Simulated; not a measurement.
**Phonon-limited resistivity of CaTl, calculated with an electronic-structure code**

Space group Pm-3m (No. 221), 2 atoms in the cell of the first input below: a = 3.903 Å, b = 3.903 Å, c = 3.903 Å, α = 90.00°, β = 90.00°, γ = 90.00°.

The cell was built from a prototype of a structure type listed for this compound, relaxed without spin–orbit coupling to zero pressure (pressure 0.0 GPa with this functional, without spin–orbit coupling). Functional: PBE.

Input:

```yaml
crystal:
  lattice:
    - [3.9029085749, 0.0, 0.0]
    - [0.0, 3.9029085749, 0.0]
    - [0.0, 0.0, 3.9029085749]
  atoms:
    - { symbol: Ca, position: [0.0, 0.0, 0.0] }
    - { symbol: Tl, position: [0.5, 0.5, 0.5] }
basis:
  ecutwfc: 420
  ecutrho_ratio: 4
kpoints:
  mp_grid: { grid: [10, 10, 10] }
hamiltonian:
  xc: pbe
scf:
  occupations: { method: methfessel_paxton, width: 0.2 }
output: {}
phonons:
  supercell: [2, 2, 2]
  qpath:
    path:
      - [[0.0, 0.0, 0.0], [0.0, 0.5, 0.0], [0.5, 0.5, 0.0], [0.0, 0.0, 0.0], [0.5, 0.5, 0.5], [0.0, 0.5, 0.0]]
      - [[0.5, 0.5, 0.5], [0.5, 0.5, 0.0]]
    npoints: 6
  electrical_resistivity: { mesh: [20, 20, 20], temperatures: [50, 100, 200, 300, 500] }
  superconductivity: { mesh: [20, 20, 20], eliashberg_equations: false }
```

```bash
dft run input.yaml --threads 8 --pin off --max-ram 15360MiB --backend cpu --events-out ev --progress --plain --runs-dir out
```

Time: 38 s on 8 threads of Arm Neoverse V2, with other jobs on the host, peak memory 2.8 GiB.

λ_tr,xx from the finest mesh down: 0.504, 0.491, 0.637. The next coarser mesh moves the resistivity at 300 K by 12 % along the axis that moves most.

The run gives λ_tr,xx = 0.504 and a Drude plasma energy ħω_p,xx = 6.13 eV.

Q: Estimate the resistivity along x at 300 K from the high-temperature formula.

A: ħ/τ = 2π λ_tr k_B T = 0.0819 eV and ρ = 1/(ε0 ω_p² τ) = 16.20 μΩ cm. The Boltzmann solution gives 15.87 μΩ cm, so the estimate is 2 % high, which is less than the mesh moves the solution along x.

```tsv
T (K)	ρ_xx (μΩ cm)	ρ_zz (μΩ cm)	formula, xx	R_H, field along x, y or z (10⁻¹¹ m³/C)
50	2.03	2.03	2.70	6.03*
100	4.89	4.89	5.40	5.87*
200	10.43	10.43	10.80	5.71*
300	15.87	15.87	16.20	5.61*
500	26.64	26.64	27.01	5.42*
```

A star marks Hall coefficients that aren't converged: the next coarser mesh moves them by over a fifth (field along z at 300 K: 5.61 against 6.80). At 300 K the next coarser mesh moves R_H by up to 21 %.

At 50 K the solution is 0.75 times the linear formula, and at 500 K 0.99 times. The formula is meant for temperatures above the phonon energies and for bands that vary little within k_B T.

Caveats: melting below the highest temperature wasn't checked; no spin-orbit coupling, which matters for these elements; not converged in the fine mesh; small supercell, couplings not converged in it; the program warns that its phonon interpolation lacks the long-range dipole term.

CaTl comes out as a metal with moderate electron–phonon scattering, its resistivity almost proportional to temperature from 200 K upward. There the phonon modes are thermally populated in nearly classical fashion, so the scattering rate follows their mean-square displacements. Heavy Tl and fairly soft metallic bonding probably keep the phonon energies low enough for this to hold well below room temperature. At 50 K the harder modes, probably those with much Ca motion, freeze out, and the resistivity drops below the linear law. The equality of ρ_xx and ρ_zz is required by cubic symmetry.

The close match between formula and Boltzmann solution at 300 K supports the simple relaxation-time picture, but not the absolute resistivity, since both rest on the same couplings and Fermi velocities. λ_tr differs little between the two finest meshes, which suggests that the resistivity's mesh dependence comes largely from the Drude weight. Measured samples would add a residual resistivity from impurities and site disorder, which matters most at the low-temperature end.
